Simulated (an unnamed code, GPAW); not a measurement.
NaTlS₂: PBE in single-zeta orbitals, run from Python

These are simulated results from GPAW 26.7.0, not measurements. The cell was built from a prototype and was relaxed with r2SCAN in plane waves (unnamed code). It may be hypothetical. All runs are without spin polarisation.

It is trigonal, R3m (No. 160); conventional cell a = 4.219 Å, c = 22.110 Å, 28.41 Å³ an atom. Na is surrounded by 4 S at 2.63–2.85 Å; Tl is surrounded by 4 S at 2.39–2.69 Å; S is surrounded by 1 Tl at 2.39 Å and 3 Na at 2.63 Å; S is surrounded by 3 Tl at 2.69 Å and 1 Na at 2.85 Å.

The basis is minimal: single zeta, one radial function for each shell that the log's basis lists. It describes the filled bands fairly and the empty ones poorly.

The script, run.py:

```python
import json
from ase import Atoms
from gpaw import GPAW, PW, FermiDirac

atoms = Atoms(['Na', 'Tl', 'S', 'S'],
              cell=[[2.10962164, 1.21799062, 7.36984595], [-2.10962164, 1.21799062, 7.36984595], [0.0, -2.43598124, 7.36984595]],
              scaled_positions=[[1.0034004, 0.0034004, 0.0034004], [0.489977101, 0.489977101, 0.489977101], [0.381909744, 0.381909744, 0.381909744], [0.874712756, 0.874712756, 0.874712756]],
              pbc=True)
calc = GPAW(mode='lcao', basis='sz(dzp)', h=0.2, xc='PBE', kpts={'size': (4, 4, 4), 'gamma': True},
            occupations=FermiDirac(0.02), maxiter=100, legacy_gpaw=True, txt='gpaw.txt')
atoms.calc = calc
res = {'energy': atoms.get_potential_energy(force_consistent=True)}
res['electrons'] = calc.get_number_of_electrons()
res['k'] = calc.get_ibz_k_points().tolist()
res['levels'] = [calc.get_eigenvalues(kpt=i).tolist() for i in range(len(res['k']))]
points = [[0.0, 0.0, 0.0], [-0.5, -0.5, -0.5], [-0.5, -0.184875, -0.815125], [-0.184875, 0.184875, -0.5], [0.0, 0.0, -0.5], [0.0, 0.342438, -0.342438], [-0.342438, 0.0, -0.657562], [-0.5, 0.0, -0.5], [-0.15, -0.15, -0.15]]
bands = calc.fixed_density(kpts=points, symmetry='off', txt='bands.txt')
res['points'] = [bands.get_eigenvalues(kpt=i).tolist() for i in range(len(points))]
json.dump(res, open('results.json', 'w'))
print('free energy (eV):', round(res['energy'], 5))
```

Command: `python run.py`.

The log gpaw.txt, trimmed of paths, versions and times, then the last line on the terminal. An iter line gives the energy in eV and the logarithms of the changes of orbitals (plane waves alone) and density (c: converged):

```
___ ___ ___ _ _ _
 |   |   |_  | | | |

 | | | | | . | | | |

 |__ |  _|___|_____|  26.7.0
 |___|_|

Input parameters:
  basis: sz(dzp)
  h: 0.2
  kpts: {gamma: True,
         size: (4, 4, 4)}
  maxiter: 100
  mode: lcao
  occupations: {fixmagmom: False,
                name: fermi-dirac,
                width: 0.02}
  xc: PBE

System changes: positions, numbers, cell, pbc, initial_charges, initial_magmoms

Initialize ...

species:
  Na:
    name:    Sodium
    Z:       11.0
    valence: 7
    core:    4
    charge:  0.0  # [|e|]
    compensation charges:
      type: gauss
      rc: 0.37  # [Å]
      lmax: 2
    cutoffs:
      filter: 2.17  # [Å]
      core: 2.59  # [Å]
    projectors
    | kind |    occ | energy [eV] | rcut [Å] |

    |------|--------|-------------|----------|

    |   3s |  1.000 |      -2.744 |    1.201 |

    |   2p |  6.000 |     -28.672 |    1.217 |

    |   3p |  0.000 |      -0.743 |    1.217 |

    |    s |        |      24.468 |    1.201 |

    |    d |        |       0.000 |    1.238 |

    LCAO basis set for Na:
      Name: sz(dzp)
      Number of radial functions: 3
      Number of spherical harmonics: 7
        l=0, rc=11.4062 Bohr: 3s-sz confined orbital
        l=1, rc=3.6719 Bohr: 2p-sz confined orbital
        l=1, rc=15.9375 Bohr: 3p-sz confined orbital
      Number of RI-basis functions 0

  Tl:
    name:    Thallium
    Z:       81.0
    valence: 13
    core:    68
    charge:  0.0  # [|e|]
    compensation charges:
      type: gauss
      rc: 0.38  # [Å]
      lmax: 2
    cutoffs:
      filter: 2.11  # [Å]
      core: 2.55  # [Å]
    projectors
    | kind |    occ | energy [eV] | rcut [Å] |

    |------|--------|-------------|----------|

    |   6s |  2.000 |      -9.493 |    1.212 |

    |   6p |  1.000 |      -2.379 |    1.270 |

    |   5d | 10.000 |     -15.517 |    1.191 |

    |    s |        |      17.718 |    1.212 |

    |    p |        |      24.832 |    1.270 |

    |    d |        |      11.695 |    1.191 |

    LCAO basis set for Tl:
      Name: sz(dzp)
      Number of radial functions: 3
      Number of spherical harmonics: 9
        l=0, rc=7.3438 Bohr: 6s-sz confined orbital
        l=1, rc=11.0312 Bohr: 6p-sz confined orbital
        l=2, rc=4.8750 Bohr: 5d-sz confined orbital
      Number of RI-basis functions 0

  S:
    name:    Sulfur
    Z:       16.0
    valence: 6
    core:    10
    charge:  0.0  # [|e|]
    compensation charges:
      type: gauss
      rc: 0.24  # [Å]
      lmax: 2
    cutoffs:
      filter: 1.77  # [Å]
      core: 1.66  # [Å]
    projectors
    | kind |    occ | energy [eV] | rcut [Å] |

    |------|--------|-------------|----------|

    |   3s |  2.000 |     -17.254 |    0.974 |

    |   3p |  4.000 |      -7.008 |    0.979 |

    |    s |        |       9.957 |    0.974 |

    |    p |        |      20.203 |    0.979 |

    |    d |        |       0.000 |    0.900 |

    LCAO basis set for S:
      Name: sz(dzp)
      Number of radial functions: 2
      Number of spherical harmonics: 4
        l=0, rc=5.5156 Bohr: 3s-sz confined orbital
        l=1, rc=6.9375 Bohr: 3p-sz confined orbital
      Number of RI-basis functions 0

Reference energy: -576178.830564  # eV

Spin-paired calculation

Convergence criteria:
 Maximum [total energy] change in last 3 cyles: 0.0005 eV / valence electron
 Maximum integral of absolute [dens]ity change: 0.0001 electrons / valence electron
 Maximum integral of absolute [eigenst]ate change: 4e-08 eV^2 / valence electron
 Maximum number of scf [iter]ations: 100
 (Square brackets indicate name in SCF output, whereas a 'c' in
 the SCF output indicates the quantity has converged.)

Symmetries present (total): 2

  ( 1  0  0)  ( 0  1  0)
  ( 0  1  0)  ( 1  0  0)
  ( 0  0  1)  ( 0  0  1)

64 k-points: 4 x 4 x 4 Monkhorst-Pack grid + [1/8,1/8,1/8]
24 k-points in the irreducible part of the Brillouin zone
       k-points in crystal coordinates                weights
   0:     0.00000000    0.00000000    0.00000000          1/64
   1:     0.00000000    0.00000000    0.25000000          2/64
   2:     0.00000000    0.00000000    0.50000000          1/64
   3:     0.25000000   -0.25000000    0.00000000          2/64
   4:     0.25000000   -0.25000000    0.25000000          4/64
   5:     0.25000000   -0.25000000    0.50000000          2/64
   6:     0.25000000    0.00000000   -0.25000000          4/64
   7:     0.25000000    0.00000000    0.00000000          4/64
   8:     0.25000000    0.00000000    0.25000000          4/64
   9:     0.25000000    0.00000000    0.50000000          4/64
          ...
  23:     0.50000000    0.50000000    0.50000000          1/64

Wave functions: LCAO
  Diagonalizer: Serial LAPACK
  Atomic Correction: dense with blas
  Data-type: complex

Occupation numbers: Fermi-Dirac:
  width: 0.0200  # eV

Eigensolver
   LCAO using direct dense diagonalizer

Densities:
  Coarse grid: 20*20*20 grid
  Fine grid: 40*40*40 grid
  Total Charge: 0.000000

Density mixing:
  Method: separate
  Backend: msr1
  Linear mixing parameter: 0.05
  old densities: 10
  Width of damping distribution: 1.1
  Damping of long wavelength oscillations: 20

Hamiltonian:
  XC and Coulomb potentials evaluated on a 40*40*40 grid
  Using the PBE Exchange-Correlation functional
  Interpolation: tri-quintic (5. degree polynomial)
  Poisson solver: FastPoissonSolver using
    Stencil: 12*3+1=37 point O(h^6) finite-difference Laplacian
    FFT axes: [np.int64(0), np.int64(1), np.int64(2)]
    FST axes: []

XC parameters: PBE with 2 nearest neighbor stencil

Total number of cores used: 1

Number of atoms: 4
Number of atomic orbitals: 24
Number of bands in calculation: 24
Number of valence electrons: 32
Bands to converge: occupied
Positions:
   0 Na     2.109622    1.217991    7.445027    ( 0.0000,  0.0000,  0.0000)
   1 Tl     0.000000    0.000000   10.833167    ( 0.0000,  0.0000,  0.0000)
   2 S      0.000000    0.000000    8.443848    ( 0.0000,  0.0000,  0.0000)
   3 S      0.000000   -0.000000   19.339495    ( 0.0000,  0.0000,  0.0000)

Unit cell:
           periodic     x           y           z      points  spacing
  1. axis:    yes    2.109622    1.217991    7.369846    20     0.1803
  2. axis:    yes   -2.109622    1.217991    7.369846    20     0.1803
  3. axis:    yes    0.000000   -2.435981    7.369846    20     0.1803

  Lengths:   7.761999   7.761999   7.761999
  Angles:   31.541434  31.541434  31.541434

Effective grid spacing dv^(1/3) = 0.2422

iter:   1   -10.153487        c
iter:   2    -9.928478        c -1.16
iter:   3    -9.155580        c -1.20
iter:   4    -9.154399        c -1.78
iter:   5    -9.122559        c -1.90
iter:   6    -9.121274        c -2.44
iter:   7    -9.120932c       c -3.07
iter:   8    -9.120997c       c -3.20
iter:   9    -9.121002c       c -4.05c

Converged after 9 iterations.

Energy contributions relative to reference atoms: (reference = -576178.830564)

Kinetic:        +80.194438
Potential:      -74.130949
External:        +0.000000
XC:             -18.789599
Entropy (-ST):   -0.002661
Local:           +3.606438
SIC:             +0.000000
--------------------------
Free energy:     -9.122332
Extrapolated:    -9.121002

Showing only first 2 kpts
 Kpt  Band  Eigenvalues  Occupancy
  0    14      1.84575    2.00000
  0    15      2.19965    1.49454
  0    16      2.19967    1.49419
  0    17      7.04096    0.00000

  1    14      1.28416    2.00000
  1    15      2.04771    1.99966
  1    16      3.48900    0.00000
  1    17      6.76397    0.00000

Fermi level: 2.22134

No gap
No difference between direct/indirect transitions

free energy (eV): -9.12233
```

The gap in the log is over the mesh alone; results.json adds the listed points. PBE in single-zeta orbitals gives no gap (an overlap of 0.01 eV at the points read). On the same cell, plane-wave PBE (unnamed code, 8×8×8 k points and the special points) gives no gap (an overlap of 0.01 eV at the points read) and r2SCAN no gap at the points read; on shared hosts these took about 21 and 54 core-seconds on the 4-atom cell. Spin-orbit coupling, left out in all these runs, can cut or reorder the gap by tenths of an eV, up to about 1 eV with Pb or Bi.

No spin-orbit coupling is included; it can move band edges with weight on the heavy atoms by tenths of an eV.
